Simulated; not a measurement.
LaN (honeycomb monolayer) was put through the program (plane waves). The starting cell comes from a relaxation with PBE.

The cell given to it:
```
La N
1.0
     4.03701    0.00000    0.00000
    -2.01850    3.49615    0.00000
     0.00000    0.00000   24.60000
La N
1 1
Direct
  0.33333 0.66667 0.33321
  0.66667 0.33333 0.33346
```
Two periodic directions, a and b.

The output, standing remarks left out:
```
Pseudopotential: La, paw, valence charge 11, recommended cutoff 420 eV (normal)
Pseudopotential: N, paw, valence charge 5, recommended cutoff 420 eV (normal)
Functional definition: PBEsol
  exchange = pbesol_x
  correlation = pbesol_c
Crystal: 2 atoms, lattice volume = 347.204 Å³
Basis set: ecut = 420 eV, 6815 PW (Γ)
Bands: 12, of which v1, the nominal top of the filled ones, is band 8 counted from 1 (7 counted from 0)
Symmetry: 6 space group operations
Space group: P3m1 (ITA 156)
k-points: 7 of 36 (time reversal used)
preconditioner: auto → LDOS  [σ=0.020 eV  ℏωp=5.6 eV  β→1.0]
relax step 1: F+E_penalty+E_count = -6540.99228998 eV  max|allowed force component| = 1.942e-3 eV/Å  Δτ_max = 0.0000 Å  P = -1.055 N/m  Ω = 347.204 Å³
relax step 2: F+E_penalty+E_count = -6541.00137344 eV  max|allowed force component| = 2.188e-3 eV/Å  Δτ_max = 0.0004 Å  P = +0.219 N/m  Ω = 339.991 Å³
relax step 3: F+E_penalty+E_count = -6541.00149773 eV  max|allowed force component| = 1.824e-3 eV/Å  Δτ_max = 0.0006 Å  P = -0.005 N/m  Ω = 341.216 Å³
relax step 4: F+E_penalty+E_count = -6541.00150427 eV  max|allowed force component| = 2.183e-3 eV/Å  Δτ_max = 0.0006 Å  P = -0.001 N/m  Ω = 341.194 Å³
relax step 5: F+E_penalty+E_count = -6541.00150838 eV  max|allowed force component| = 2.625e-3 eV/Å  Δτ_max = 0.0008 Å  P = -0.001 N/m  Ω = 341.192 Å³
relax step 6: F+E_penalty+E_count = -6541.00154726 eV  max|allowed force component| = 5.144e-3 eV/Å  Δτ_max = 0.0046 Å  P = -0.004 N/m  Ω = 341.176 Å³
relax step 7: F+E_penalty+E_count = -6541.00169493 eV  max|allowed force component| = 9.263e-3 eV/Å  Δτ_max = 0.0094 Å  P = -0.018 N/m  Ω = 341.131 Å³
relax step 8: F+E_penalty+E_count = -6541.00259862 eV  max|allowed force component| = 1.058e-2 eV/Å  Δτ_max = 0.0298 Å  P = +0.018 N/m  Ω = 340.014 Å³
relax step 9: F+E_penalty+E_count = -6540.84817215 eV  max|allowed force component| = 1.154e0 eV/Å  Δτ_max = 0.1951 Å  P = -1.776 N/m  Ω = 334.654 Å³  (rejected)
relax step 10: F+E_penalty+E_count = -6541.00281444 eV  max|allowed force component| = 1.063e-2 eV/Å  Δτ_max = 0.0206 Å  P = -0.006 N/m  Ω = 339.092 Å³
relax step 11: F+E_penalty+E_count = -6541.00283009 eV  max|allowed force component| = 4.213e-5 eV/Å  Δτ_max = 0.0078 Å  P = +0.006 N/m  Ω = 339.456 Å³
relax step 12: F+E_penalty+E_count = -6541.00161843 eV  max|allowed force component| = 1.508e-5 eV/Å  Δτ_max = 0.0000 Å  P = -0.009 N/m  Ω = 339.456 Å³  (SCF on a basis re-selected at this cell)
SCF converged after 6 iterations
Free energy (F): -6541.001618 eV
Internal energy: -6541.000062 eV  (E = F + TS)
E sigma→0 (E₀):  -6541.000840 eV
Entropy (-TS):   -0.001556 eV (-0.778 meV/atom)
Fermi energy:    -2.164425 eV
--- Per-component energies (eV) ---
  E_band       = -228.253351
  E_kinetic    = 322.413496
  E_local      = -9817.539619
  E_nonlocal   = 144.966353
  E_hartree    = 4714.650742
  E_xc         = -197.325930
  E_vxc        = -222.414183
  E_paw        = -5452.070771
  E_vpaw       = -84.980944
  E_ewald      = 3743.707970
  E_core_change = 0.197608
  E_smearing   = -0.001556
--- Forces (eV/Å), atoms counted from 1 ---
  atom   1  La      0.00000      0.00000    -0.00001
  atom   2  N       0.00000      0.00000      0.00002
--- 2D stress c σ (N/m, compression-positive) ---
       -0.009080       0.000000       0.000000
        0.000000      -0.009080       0.000000
        0.000000       0.000000       0.000000
  P = ½ c Tr σ = -0.0091 N/m
--- Relaxed structure (11 steps of the walk, 10 accepted, 1 SCFs on fresh bases) ---
  F+E_penalty+E_count = -6541.00161843 eV   max|allowed force component| = 1.508e-5 eV/Å
  cell:  # Å, volume = 339.4557 Å³
    - [3.991707, 0.000000, 0.000000]
    - [-1.995854, 3.456920, 0.000000]
    - [0.000000, 0.000000, 24.600000]
  atoms:
    - { symbol: La, position: [0.333333, 0.666667, 0.330844] }
    - { symbol: N, position: [0.666667, 0.333333, 0.335823] }
```

Task: Which of these blocks stood in the input: relax, gw, phonons, dielectric, magnetization (spin_orbit)?

Result: relax. The relax steps with a changing cell volume need the relax block with cell.

Task: Which k mesh was typed?

Result: 6×6×1, Γ-centred.

Task: How were the bands filled?

Result: With smearing of width σ = 0.02 eV (Fermi-Dirac in this run).

Wall time 35 s on 1 × NVIDIA H100 80GB HBM3 with 2 threads of AMD EPYC 7R13 Processor (Zen 3), with other jobs on the host, load about 3.2 per core; peak host memory 1.3 GiB.

All values are calculated for a non-magnetic cell, which may be hypothetical.

Where bands overlap, v1 and c1 are numbered by the electron count and aren't everywhere filled or empty.

Overlapping bands make a metal at that level, for which these meshes are coarse; small forces, stresses and energy differences are uncertain. A small overlap in a semilocal functional can be an artefact that a hybrid or GW lifts.
